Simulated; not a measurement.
This input for TeO2, relaxed from a CdCl2-type start to space group Fm-3m (read at 0.02 Å) was spoiled on purpose:

```yaml
crystal:
  lattice:
    - [1.903885807579, 1.099208983512, 3.1102352588]
    - [-1.903885807579, 1.099208983512, 3.1102352588]
    - [0.0, -2.198417967024, 3.1102352588]
  atoms:
    - { symbol: Te, position: [0.0, 0.0, 0.0] }
    - { symbol: O, position: [0.2499757351, 0.2499757351, 0.2499757351] }
    - { symbol: O, position: [0.7500242649, 0.7500242649, 0.7500242649] }
basis:
  ecutwfc: 420
  ecutrho_ratio: 2
kpoints:
  mp_grid: { grid: [12, 12, 12] }
hamiltonian:
  xc: pbe
scf:
  occupations: { method: gaussian, width: 0.05 }
  max_iter: 80
output:
  forces: true
  stress: true
```

Launched as:
```sh
dft run input.yaml --threads 2 --pin off --max-ram 2662MiB --backend cpu --events-out ev --progress --plain --runs-dir out
```

Problem. What is wrong with it?

Solution. A density cutoff of only 2 times the waves' cutoff, where the density, a product of two waves, needs 4 times. Against the sound input: basis.ecutrho_ratio: 4 → 2 (the cap on iterations is only a precaution).

What the program printed:

```
Warning: basis.ecutrho_ratio = 2 (ecutrho = 840 eV) is below the records' recommended 1680 eV
```

SCF trace (energy estimate counted from the last row):
```
iteration   ΔE (eV)  density residual (eV)
        1    -0.006                2.59e-2
        2  -4.0e-03                1.76e-2
        3   1.8e-04                2.21e-4
        4   1.8e-05                8.89e-6
        5  -1.0e-06                1.02e-6
        6     0.000                1.47e-8
```

```
SCF 1 converged in 6 iterations: F = -8111.864240 eV  dr2 = 1.47e-8
SCF converged after 6 iterations
Free energy (F): -8111.864240 eV
E sigma→0 (E₀):  -8111.864240 eV
Fermi energy:    11.610496 eV
--- Forces (eV/Å), atoms counted from 1 ---
  atom   1  Te     0.00000000     0.00000000     0.00000000
  atom   2  O      0.00000000     0.00000000     0.00049968
  atom   3  O      0.00000000     0.00000000    -0.00049968
--- Stress (GPa, compression-positive) ---
        0.783216       0.000000       0.000000
        0.000000       0.783216       0.000000
        0.000000       0.000000       0.754449
  P = ⅓ Tr σ = 0.7736 GPa (7.736 kbar)
settings of this run that can trade accuracy for cost: basis.ecutrho_ratio < 4. Do not mix this run's numbers with those of runs without the same settings; the input reference describes each key
```

The run converged all the same; its warnings (cutoff below recommended) point to the fault. Its energy lies -6 meV/atom from the sound one. Cost: 6.6 s on 2 threads of Arm Neoverse V1 (shared host), peak memory 0.4 GiB. The run before the change (PBE, 420 eV, 12×12×12 mesh) gave:

```tsv
run	P (GPa)	gap on the mesh (eV)	cell moment (μB)	largest force component (eV/Å)
sound	0.0	0.84	–	0.000
spoiled	0.8	0.84	–	0.000
```

The start was a prototype's sites filled with these elements. The Crystallography Open Database lists the compound in space groups Pbca, P41212, so this is a trial structure.

Of that run: Semilocal functionals underestimate band gaps, commonly by a third or more.
